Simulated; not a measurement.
Method: DFT PBE, scalar-relativistic, plane waves, PAW. All cells share a 420 eV cutoff and Γ-centred k meshes spaced at most about 0.3 Å⁻¹ (about 0.25 or finer for metals, 2π included). No spin polarisation.

All energies are static (0 K, no zero-point motion).

Question: Order these relaxed structures of Si₂Ge₂P by energy, lowest first, with the energy over the lowest of them.
A.

```xyz
5
Lattice="1.7895 1.0331 7.7904 -1.7895 1.0331 7.7904 0.0000 -2.0663 7.7904" Properties=species:S:1:pos:R:3 pbc="T T T"
Si    0.0000    0.0000    9.1977
Si    0.0000    0.0000   14.1735
Ge    0.0000    0.0000    4.7524
Ge    0.0000    0.0000   18.6188
P     0.0000    0.0000    0.0000
```

B.

```xyz
5
Lattice="4.5079 0.0000 0.0000 0.0000 4.5079 0.0000 0.0000 0.0000 7.4138" Properties=species:S:1:pos:R:3 pbc="T T T"
Si    0.0000    2.2539    3.7069
Si    2.2539    0.0000    3.7069
Ge    2.2539    2.2539    1.3102
Ge    2.2539    2.2539    6.1036
P     2.2539    2.2539    3.7069
```

Answer: A (0 meV/atom), B (943 meV/atom). Forms: A R-3m; B P4/mmm. Counting Ge or Si atoms around P (for each partner element, those within 1.25 times its shortest distance or 1.15 times the sum of covalent radii, where it is the nearest in units of that sum or under 1.3): A has P 6; B has P 6. B holds Ge–Ge pairs (shortest 2.62 Å); in A the shortest Ge–Ge distance is 2.68 Å, near bonding range too. Both come from invented guesses. Even the lowest of the cells shown lies +0.23 eV/atom against the elements.

Cells relaxed within their symmetry can be saddle points. Some types were kept out of the candidates beforehand, so the set may lack a known form.
